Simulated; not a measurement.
Level of theory: DFT PBE, scalar-relativistic, plane waves, PAW. The screen uses 420 eV, coarse Γ-centred meshes (up to 0.6 Å⁻¹ on the start cell), Gaussian smearing of 0.2 eV, tolerances of 0.08 eV/Å and 0.8 GPa and 16 steps at most, with the symmetry of each start kept. No spin polarisation. Energies are free energies per atom, good to about 0.1 eV/atom between metallic cells, end volumes are rough, and groups of ends are read at 0.1 Å.

Two unrelaxed guesses for Si₄Mo₃:

A.

Space group I4/mmm (No. 139). a = 3.200 Å, b = 3.200 Å, c = 21.300 Å, α = 90.00°, β = 90.00°, γ = 90.00°
```json
{"atom": "Si", "site": "4e", "symmetry": "4mm", "x": "0.0000", "y": "0.0000", "z": "0.4286"}
{"atom": "Si", "site": "4e", "symmetry": "4mm", "x": "0.5000", "y": "0.5000", "z": "0.3571"}
{"atom": "Mo", "site": "2a", "symmetry": "4/mmm", "x": "0.0000", "y": "0.0000", "z": "0.0000"}
{"atom": "Mo", "site": "4e", "symmetry": "4mm", "x": "0.0000", "y": "0.0000", "z": "0.2857"}
```

B.

Space group P4/mmm (No. 123). a = 3.950 Å, b = 3.950 Å, c = 7.191 Å, α = 90.00°, β = 90.00°, γ = 90.00°
```csv
atom,site,symmetry,x,y,z
Si,4i,2mm.,0.0000,0.5000,0.2021
Mo,1b,4/mmm,0.0000,0.0000,0.5000
Mo,2h,4mm,0.5000,0.5000,0.8220
```

Question: Compare their energies before and after the relaxation.

Answer: As given, A is lower by 2.81 eV/atom. Relaxed, A is lower by 0.96 eV/atom, so the order holds. A goes from I4/mmm at 15.6 Å³/atom to I4/mmm at 13.9 Å³/atom and gains 0.29 eV/atom. B goes from P4/mmm at 16.0 Å³/atom to P4/mmm at 17.1 Å³/atom and gains 2.14 eV/atom. The closest pair in A goes from Si–Mo, Mo–Mo and Si–Si at 2.73 Å to Si–Mo at 2.57 Å. The closest pair in B goes from Si–Mo at 1.98 Å to Mo–Mo at 2.35 Å. At the end: counting Si atoms around Mo (those within 1.25 times the shortest such distance or 1.15 times the sum of covalent radii; a plus sign parts nearer from farther groups; a slash parts the counts of unlike sites), A has Mo 5+1/10 and B has Mo 4/8. B holds Si–Si pairs (shortest 2.47 Å); in A the shortest Si–Si distance is 2.62 Å, near bonding range too.

Of two of the runs behind this (PBE cell relaxation; inputs of 7 atoms), the shorter took 41 s of wall time and the longer 43 s, on one thread of Intel Xeon 6975P-C (Granite Rapids). Launch command: `dft run input.yaml --threads 1 --pin off --max-ram 2560MiB --backend cpu --events-out ev --progress --plain --runs-dir out`. The hosts were shared with other jobs. The program was a development build.
